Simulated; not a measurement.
# BeH2 (P4_2/mcm) at 3 levels of theory

One geometry, relaxed with PBE; plane waves with PAW potentials, scalar-relativistic. No spin polarisation. Gaps are the least over mesh and band path; pressure is positive in compression, and isn't given for hybrids.

Space group P4_2/mcm (No. 132). a = 4.876 Å, b = 4.876 Å, c = 3.916 Å, α = 90.00°, β = 90.00°, γ = 90.00°
| atom | site | symmetry | x | y | z |
| --- | --- | --- | --- | --- | --- |
| Be | 2d | -42m | 0.5000 | 0.5000 | 0.2500 |
| H | 4i | m.2m | 0.6579 | 0.6579 | 0.0000 |

```tsv
level	cutoff (eV)	k mesh	gap (eV)	pressure (GPa)
PBE	420	6×6×6	5.11	0.0
r2SCAN	500	6×6×6	5.64	-0.3
HSE06	420	4×4×6	6.34	-
```

The cell holds layers, chains or molecules and no dispersion correction was added, so their binding is poorly described.

The structure comes from a generated guess; another structure or a mixture of phases may lie lower.

Timing: 5 of the runs behind this (inputs of 6 atoms) needed 3 s to 3.5 min of wall time each (median 51 s), on one thread of Intel Xeon 6975P-C (Granite Rapids). The hosts were shared, and the program was a development build.
